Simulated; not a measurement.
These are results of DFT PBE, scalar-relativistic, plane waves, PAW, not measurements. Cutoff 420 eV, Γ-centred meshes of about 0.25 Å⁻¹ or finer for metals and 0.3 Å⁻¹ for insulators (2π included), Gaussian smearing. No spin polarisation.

A search over trial structures of Si2Sb5Se gave this relaxed cell.

```cif
data_structure
_symmetry_space_group_name_H-M 'P3m1'
_symmetry_Int_Tables_number 156
_cell_length_a 4.1507
_cell_length_b 4.1507
_cell_length_c 16.6573
_cell_angle_alpha 90.000
_cell_angle_beta 90.000
_cell_angle_gamma 120.000
_cell_volume 248.53
loop_
_atom_site_label
_atom_site_type_symbol
_atom_site_symmetry_multiplicity
_atom_site_Wyckoff_symbol
_atom_site_fract_x
_atom_site_fract_y
_atom_site_fract_z
_atom_site_occupancy
Si1 Si 1 b 0.33333 0.66667 0.09337 1
Si2 Si 1 b 0.33333 0.66667 0.23629 1
Sb1 Sb 1 a 0.00000 0.00000 0.02288 1
Sb2 Sb 1 a 0.00000 0.00000 0.72828 1
Sb3 Sb 1 b 0.33333 0.66667 0.82542 1
Sb4 Sb 1 b 0.33333 0.66667 0.47653 1
Sb5 Sb 1 c 0.66667 0.33333 0.57360 1
Se1 Se 1 a 0.00000 0.00000 0.27862 1
```

Q: Is it a true minimum?

A: As far as tested, yes. The phonons at Γ show no imaginary mode. (Phonon run: 12×12×2 k mesh, Gaussian smearing of 0.10 eV.) After random moves of the atoms it relaxes back. Other q points weren't tested. The optical modes at Γ run from 15 to 436 cm⁻¹. Si on its first site is surrounded by 1 Si at 2.38 Å and 3 Sb at 2.67 Å; around Si on its second site lie 1 Si at 2.38 Å and 3 Se at 2.50 Å; Sb on its first site is surrounded by 3 Si at 2.67 Å; around Se lie 3 Si at 2.50 Å; 4 more sites not described.

Weakly bound directions are ill-defined at this level, which has no dispersion term. Spin–orbit coupling, which can matter for Sb, is left out. Phonons of metals hang on the k mesh and the smearing.

Wall-clock times, where recorded: PBE cell relaxation (8 atoms), 5 min on one thread; PBE phonon run, 14 min on 3 threads. They ran on Intel Xeon Platinum 8488C (Sapphire Rapids). Launch command of the longer: `dft run input.yaml --threads 3 --pin off --max-ram 7680MiB --backend cpu --events-out ev --progress --plain --runs-dir out`. Each time covers all that its run computed. The hosts were shared with other jobs. The program was a development build.
